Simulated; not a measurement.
The system is TiMo.

```xyz
2
Lattice="3.1649 0.0000 0.0000 0.0000 3.1649 0.0000 0.0000 0.0000 3.1649" Properties=species:S:1:pos:R:3 pbc="T T T"
Ti    1.5825    1.5825    1.5825
Mo    0.0000    0.0000    0.0000
```

The cell was built by a generator and needn't be a form met in nature.

```yaml
Program: an electronic-structure code
Task: relaxation of cell and atoms
Functional: HSEsol
Potentials_or_basis: built-in PAW
Cutoff: "420 eV (not typed: the program's choice for these potentials)"
k_mesh: 4 × 4 × 4
Occupations: fermi-dirac, width 0.05 eV
Spin: no spin polarisation
```

At the start: volume 15.85 Å³/atom.

Q: Where does the relaxation end?

A: It ends after 5 steps and the volume is 15.10 Å³/atom (-4.8 %); space group Pm-3m (No. 221, to 0.05 Å).

Step by step:
| step | energy change (eV) | largest force (eV/Å) | volume (Å³) |
| --- | --- | --- | --- |
| 1 | 0.0000 | 0.0000 | 31.70 |
| 2 | -0.0386 | 0.0000 | 30.41 |
| 3 | -0.0397 | 0.0000 | 30.15 |
| 4 | -0.0397 | 0.0000 | 30.19 |
| 5 | -0.0394 | 0.0000 | 30.19 |

Final structure:
```yaml
crystal:
  lattice:
    - [3.11382, 0.00000, 0.00000]
    - [0.00000, 3.11382, 0.00000]
    - [0.00000, 0.00000, 3.11382]
  atoms:
    - { symbol: Ti, position: [0.50000, 0.50000, 0.50000] }
    - { symbol: Mo, position: [0.00000, 0.00000, 0.00000] }
```

Caveat: the k mesh is coarse (spacing up to 0.50 Å⁻¹), so the values aren't converged, least of all with exact exchange; the plane-wave basis is chosen anew once the cell has moved, so the energies of steps on either side of that aren't comparable; the PAW data sets come from PBE, with cores solved anew for the run's functional, which leaves a small shift of forces and pressure.

Time and hardware: the HSEsol cell relaxation behind this (2 atoms in its input) took 98 s of wall time on one NVIDIA H100 GPU, with 2 threads of AMD EPYC 7R13 (Zen 3). The host was shared with other jobs. The program was a development build.
